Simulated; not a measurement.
TlBr2: settings compared

input.yaml:

```yaml
crystal:
  lattice:
    - [2.03607, 3.526575, 0.0]
    - [-2.03607, 3.526575, 0.0]
    - [0.0, 0.0, 12.835671]
  atoms:
    - { symbol: Br, position: [0.3333, 0.3334, 0.0] }
    - { symbol: Br, position: [0.6666, 0.6667, 0.5] }
    - { symbol: Tl, position: [0.3333, 0.3334, 0.375] }
    - { symbol: Tl, position: [0.6666, 0.6667, 0.875] }
    - { symbol: Br, position: [0.0, 0.0, 0.25] }
    - { symbol: Br, position: [0.0, 0.0, 0.75] }
  symmetry: { tolerance: 0.0003 }
kpoints:
  mp_grid: { grid: [5, 5, 2], shift: [0, 0, 0] }
magnetization:
  spin_polarized: false
scf:
  occupations: { method: fermi_dirac }
hamiltonian:
  pseudopotentials: { kind: paw }
  xc: pbe
basis:
  ecutwfc: 420
output:
  forces: true
  stress: true
  eigenvalues: true
  write_density: true
  write_potential: true
  elf: true
  volumetric_format: npy
```

Run with:

```bash
dft run input.yaml --threads 1 --pin off --max-ram 2560MiB --backend cpu --events-out ev --progress --plain --runs-dir out
```

Origin of the cell: a known structure type with other elements, at an estimated volume, so it need not be a known compound.

The smearing width isn't typed, so it takes its default of 0.1 eV.

Output of this run (shortened):

```
Warning: the atoms were moved onto the symmetric positions of the space group found under crystal.symmetry.tolerance 3.0e-4 (fractional; no operation is sought that the atoms, as they stand i […]
Pseudopotentials: kind: paw
Pseudopotential: Br, paw, valence charge 7, recommended cutoff 420 eV (normal), Br.paw
Pseudopotential: Tl, paw, valence charge 13, recommended cutoff 420 eV (normal), Tl.paw
Functional definition: PBE
  exchange = pbe_x(kappa = kappa, mu = beta*pi^2/3)
  correlation = pbe_c(beta = beta)
Crystal: 6 atoms, lattice volume = 184.329 Å³
Basis set: ecut = 420 eV, 3619 PW (Γ), exchange–correlation on 60×60×180 points (8 copies of the dense FFT grid, shifted against one another)
Bands: 33, of which v1, the nominal top of the filled ones, is band 27 counted from 1 (26 counted from 0)
Symmetry: 12 space group operations
Space group: P63mc (ITA 186), of the structure as read, at distance tolerance 1.7e-3 Å
[… 5 lines left out …]
Initial density: superposition of atomic densities (neutral atoms: chi_scale 0, normalization atom), corrected by the library's trained network
Functional: x = pbe(κ = 0.804, μ = 0.219515), c = pbe(β = 0.066725)
SCF iter   1: F=—  HF=-34023.371962 eV  Δρ=1.71e-3  dr2=6.45e-3  defer=1
SCF iter   2: F=—  HF=-34023.375708 eV  Δρ=9.83e-4  dr2=3.25e-3  defer=2
SCF iter   3: F=—  HF=-34023.374655 eV  Δρ=6.23e-4  dr2=1.31e-3  defer=2
SCF iter   4: F=—  HF=-34023.374380 eV  Δρ=3.40e-4  dr2=3.40e-4  defer=2
SCF iter   5: F=—  HF=-34023.374307 eV  Δρ=8.32e-5  dr2=1.56e-5  defer=2
SCF iter   6: F=—  HF=-34023.374347 eV  Δρ=2.03e-5  dr2=1.13e-6  defer=2
SCF iter   7: F=—  HF=-34023.374347 eV  Δρ=6.75e-6  dr2=1.10e-7  defer=2
SCF iter   8: F=-34023.374346 eV  HF=-34023.374346 eV  Δρ=1.97e-6  dr2=1.29e-8
SCF 1 converged in 8 iterations: F = -34023.374346 eV  dr2 = 1.29e-8
SCF converged after 8 iterations
Free energy (F): -34023.374346 eV
Harris-Foulkes:  -34023.374346 eV  (|F-HF|=6.10e-9)
Internal energy: -34023.170072 eV  (E = F + TS)
E sigma→0 (E₀):  -34023.272209 eV
Entropy (-TS):   -0.204275 eV (-34.046 meV/atom)
Fermi energy:    5.377705 eV
--- Per-component energies (eV) ---
  E_band       = -139.802724
  E_kinetic    = 1209.330703
  E_local      = -3616.334931  (includes V_loc(G=0)·N_el)
  E_nonlocal   = 919.328147
  E_hartree    = 1322.512449
  E_xc         = -1517.889053
  E_vxc        = -696.832034  (∫ρ·V_xc dr)
  E_paw        = -29320.845199  (= ΣΔE_a)
  E_vpaw       = -600.318720  (= ΣTr[D̂ρ^β])
  E_aug_tail   = 0.000068  (compensation charges beyond the density's cutoff)
  E_ewald      = -3019.272256
  E_smearing   = -0.204275  (= −TS)
  Σ components = -34023.374346   (vs F -34023.374346, Δ=0.00e0)
--- Forces (eV/Å), atoms counted from 1 ---
  atom   1  Br    -0.000000    -0.000000     1.111134
  atom   2  Br     0.000000     0.000000     1.111134
  atom   3  Tl     0.000000     0.000000    -0.001116
  atom   4  Tl     0.000000     0.000000    -0.001116
  atom   5  Br     0.000000    -0.000000    -1.110084
  atom   6  Br     0.000000     0.000000    -1.110084
  max |Σ_I F_I| component: 1.33e-4 eV/Å
--- Stress (GPa, compression-positive) ---
        7.534312      -0.000000       0.000000
        0.000000       7.534312       0.000000
        0.000000       0.000000       7.053416
  P = ⅓ Tr σ = 7.3740 GPa (73.740 kbar)
```

The same input was run again with these changes:

1. `hamiltonian.dispersion` default → d3bj
2. `kpoints.mp_grid.grid` [5, 5, 2] → [8, 8, 3]
3. `basis.ecutwfc` 420 → "29.4 Ry"
4. `scf.convergence.dr2_threshold` default → 1.0e-05; `magnetization` { spin_polarized: false } → { spin_polarized: true } (starts: flip); typed moments: none

```csv
run,end,SCF iterations,P (GPa),max force component (eV/Å),gap on mesh (eV),moment (μB),ΔE(σ→0) (meV/atom)
base,converged,8,7.37,1.111,none,–,0
1,converged,8,5.88,1.118,none,–,–
2,converged,8,7.39,1.118,none,–,0.63
3,converged,7,7.38,1.112,none,–,0.33
4,converged,11,7.37,1.111,none,0.00,0.00
```

Energies are compared only where functional, datasets, charge and starting cell are the same.

Caveats of the base run: no spin-orbit coupling, though heavy elements are present; the k mesh is coarse if the cell is a metal.

Run 3: the cutoff lies below the datasets' advice.
Run 4: spin is on but no moment was typed; the SCF threshold is loose for forces.

Time of the base run: 3.6 s of wall time on 1 CPU thread(s) of a shared host, from the program's own first density.
